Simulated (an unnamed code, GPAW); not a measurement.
## A script for C (GLLB-SC)

These are simulated results from GPAW 26.7.0, not measurements. The cell was built from a prototype and was relaxed with r2SCAN in plane waves (unnamed code). Not every such cell is a known phase. All runs are without spin polarisation.

The symmetry is P6_3/mmc (No. 194, hexagonal); conventional cell a = 2.503 Å, c = 4.169 Å, 5.66 Å³ an atom. Around C lie 4 C at 1.54–1.56 Å.

GLLB-SC is a model potential. Its fundamental gap is the Kohn-Sham gap plus a derivative discontinuity, which the script evaluates at the band edges among the listed k points. Its total energy isn't variational and serves nothing here.

Input script:

```python
import json
from ase import Atoms
from gpaw import GPAW, PW, FermiDirac

atoms = Atoms(['C', 'C', 'C', 'C'],
              cell=[[2.503195, 0.0, 0.0], [-1.251598, 2.167831, 0.0], [-0.0, 0.0, 4.168869]],
              scaled_positions=[[0.333333, 0.666667, 0.000231], [0.666667, 0.333333, 0.500231], [0.333333, 0.666667, 0.374769], [0.666667, 0.333333, 0.874769]],
              pbc=True)
calc = GPAW(mode=PW(400), xc='GLLBSC', kpts={'size': (9, 9, 4), 'gamma': True},
            occupations=FermiDirac(0.02), maxiter=100, legacy_gpaw=True, txt='gpaw.txt')
atoms.calc = calc
res = {'energy': atoms.get_potential_energy(force_consistent=True)}
res['electrons'] = calc.get_number_of_electrons()
res['k'] = calc.get_ibz_k_points().tolist()
res['levels'] = [calc.get_eigenvalues(kpt=i).tolist() for i in range(len(res['k']))]
points = [[0.0, 0.0, 0.0], [0.5, 0.0, 0.0], [0.333333, 0.333333, 0.0], [0.0, 0.0, 0.5], [0.5, 0.0, 0.5], [0.333333, 0.333333, 0.5]]
bands = calc.fixed_density(kpts=points, symmetry='off', nbands=round(res['electrons']) // 2 + 6, convergence={'bands': -2}, txt='bands.txt')
res['points'] = [bands.get_eigenvalues(kpt=i).tolist() for i in range(len(points))]
homo, lumo = bands.get_homo_lumo()
potential = calc.hamiltonian.xc.response.calculate_discontinuity_potential(homo, lumo)
res['discontinuity'] = bands.hamiltonian.xc.response.calculate_discontinuity(potential)
json.dump(res, open('results.json', 'w'))
print('free energy (eV):', round(res['energy'], 5))
```

Command: `python run.py`.

The log gpaw.txt, trimmed of paths, versions and times, then the last line on the terminal. An iter line gives the energy in eV and the logarithms of the changes of orbitals (plane waves alone) and density (c: converged):

```
___ ___ ___ _ _ _
 |   |   |_  | | | |

 | | | | | . | | | |

 |__ |  _|___|_____|  26.7.0
 |___|_|

Input parameters:
  kpts: {gamma: True,
         size: (9, 9, 4)}
  maxiter: 100
  mode: {ecut: 400.0,
         name: pw}
  occupations: {fixmagmom: False,
                name: fermi-dirac,
                width: 0.02}
  xc: GLLBSC

System changes: positions, numbers, cell, pbc, initial_charges, initial_magmoms

Initialize ...

species:
  C:
    name:    Carbon
    Z:       6.0
    valence: 4
    core:    2
    charge:  0.0  # [|e|]
    compensation charges:
      type: gauss
      rc: 0.20  # [Å]
      lmax: 2
    cutoffs:
      filter: 1.14  # [Å]
      core: 1.14  # [Å]
    projectors
    | kind |    occ | energy [eV] | rcut [Å] |

    |------|--------|-------------|----------|

    |   2s |  2.000 |     -16.165 |    0.635 |

    |   2p |  2.000 |      -7.173 |    0.635 |

    |    s |        |      11.046 |    0.635 |

    |    p |        |      20.038 |    0.635 |

    |    d |        |       0.000 |    0.635 |

    Using partial waves for C as LCAO basis

Reference energy: -4091.135234  # eV

Spin-paired calculation

Convergence criteria:
 Maximum [total energy] change in last 3 cyles: 0.0005 eV / valence electron
 Maximum integral of absolute [dens]ity change: 0.0001 electrons / valence electron
 Maximum integral of absolute [eigenst]ate change: 4e-08 eV^2 / valence electron
 Maximum number of scf [iter]ations: 100
 (Square brackets indicate name in SCF output, whereas a 'c' in
 the SCF output indicates the quantity has converged.)

Symmetries present (total): 1

  ( 1  0  0)
  ( 0  1  0)
  ( 0  0  1)

324 k-points: 9 x 9 x 4 Monkhorst-Pack grid + [0.000000,0.000000,1/8]
163 k-points in the irreducible part of the Brillouin zone
       k-points in crystal coordinates                weights
   0:     0.00000000    0.00000000    0.00000000          1/324
   1:     0.00000000    0.00000000    0.25000000          2/324
   2:     0.00000000    0.00000000    0.50000000          1/324
   3:     0.00000000    0.11111111   -0.25000000          2/324
   4:     0.00000000    0.11111111    0.00000000          2/324
   5:     0.00000000    0.11111111    0.25000000          2/324
   6:     0.00000000    0.11111111    0.50000000          2/324
   7:     0.00000000    0.22222222   -0.25000000          2/324
   8:     0.00000000    0.22222222    0.00000000          2/324
   9:     0.00000000    0.22222222    0.25000000          2/324
          ...
 162:     0.44444444    0.44444444    0.50000000          2/324

Wave functions: Plane wave expansion
  Cutoff energy: 400.000 eV
  Number of coefficients (min, max): 391, 422
  Pulay-stress correction: 0.000000 eV/Ang^3 (de/decut=0.000000)
  Using FFTW library
  ScaLapack parameters: grid=1x1, blocksize=None
  Wavefunction extrapolation:
    Improved wavefunction reuse through dual PAW basis

Occupation numbers: Fermi-Dirac:
  width: 0.0200  # eV

Eigensolver
   Davidson(niter=2)

Densities:
  Coarse grid: 12*12*20 grid
  Fine grid: 24*24*40 grid
  Total Charge: 0.000000

Density mixing:
  Method: separate
  Backend: msr1
  Linear mixing parameter: 0.05
  old densities: 10
  Width of damping distribution: 1.1
  Damping of long wavelength oscillations: 20

Hamiltonian:
  XC and Coulomb potentials evaluated on a 24*24*40 grid
  Using the GLLBSC Exchange-Correlation functional
  External potential:
    NoExternalPotential

XC parameters: GLLBSC functional being used consists of
  -----------------------------------------------------------------------
  | Weight | Module     | Description                                   |

  -----------------------------------------------------------------------
  |  1.000 | SCREENING  | GGA_X_PBE_SOL with 2 nearest neighbor stencil |

  |  1.000 | RESPONSE   | eps=0.0500 eV                                 |

  |  1.000 | XC         | GGA_C_PBE_SOL with 2 nearest neighbor stencil |

  -----------------------------------------------------------------------

Total number of cores used: 1

Number of atoms: 4
Number of atomic orbitals: 16
Number of bands in calculation: 14
Number of valence electrons: 16
Bands to converge: occupied

... initialized

Initializing position-dependent things.

Density initialized from atomic densities
Creating initial wave functions:
  14 bands from LCAO basis set
Positions:
   0 C     -0.000002    1.445221    0.000963    ( 0.0000,  0.0000,  0.0000)
   1 C      1.251599    0.722610    2.085398    ( 0.0000,  0.0000,  0.0000)
   2 C     -0.000002    1.445221    1.562363    ( 0.0000,  0.0000,  0.0000)
   3 C      1.251599    0.722610    3.646797    ( 0.0000,  0.0000,  0.0000)

Unit cell:
           periodic     x           y           z      points  spacing
  1. axis:    yes    2.503195    0.000000    0.000000    12     0.1807
  2. axis:    yes   -1.251598    2.167831    0.000000    12     0.1807
  3. axis:    yes   -0.000000    0.000000    4.168869    20     0.2084

  Lengths:   2.503195   2.503196   4.168869
  Angles:   90.000000  90.000000 120.000004

Effective grid spacing dv^(1/3) = 0.1988

iter:   1   -37.129589
iter:   2   -39.163571   -1.29  -0.85
iter:   3   -37.921967   -1.48  -0.83
iter:   4   -38.318922   -1.27  -1.23
iter:   5   -38.170562   -3.20  -1.10
iter:   6   -38.013153   -1.83  -1.20
iter:   7   -37.972589   -3.98  -2.13
iter:   8   -37.973984   -5.63  -2.72
iter:   9   -37.978072c  -5.04  -2.85
iter:  10   -37.978358c  -7.14  -3.71
iter:  11   -37.978531c  -7.85c -4.27c

Converged after 11 iterations.

Energy contributions relative to reference atoms: (reference = -4091.135234)

Kinetic:        +34.602959
Potential:      -32.778829
External:        +0.000000
XC:             -39.832123
Entropy (-ST):   -0.000000
Local:           +0.029463
SIC:             +0.000000
--------------------------
Free energy:    -37.978531
Extrapolated:   -37.978531

GLLBSC response reference energy: 11.70170 eV (from HOMO)

Showing only first 2 kpts
 Kpt  Band  Eigenvalues  Occupancy
  0     6     11.70215    2.00000
  0     7     11.70238    2.00000
  0     8     16.83684    0.00000
  0     9     16.83717    0.00000

  1     6     11.03336    2.00000
  1     7     11.03358    2.00000
  1     8     17.58408    0.00000
  1     9     17.58441    0.00000

Fermi level: 12.76417

Gap: 3.516 eV
Transition (v -> c):
  (s=0, k=0, n=7, [0.00, 0.00, 0.00]) -> (s=0, k=120, n=8, [0.33, 0.33, 0.00])
Direct/indirect transitions are different
Direct gap: 5.134 eV
Transition at: (s=0, k=0, n=7, [0.00, 0.00, 0.00])

free energy (eV): -37.97853
```

The gap in the log is over the mesh alone; results.json adds the listed points. GLLB-SC gives a gap of 4.60 eV (3.516 eV Kohn-Sham over the listed points plus 1.084 eV discontinuity). On the same cell, plane-wave PBE (unnamed code, 12×12×6 k points and the special points) gives a gap of 3.32 eV and r2SCAN a gap of 3.60 eV; on shared hosts these took about 1.9 and 3.9 core-seconds on the 4-atom cell. Semilocal gaps usually lie below measured ones.
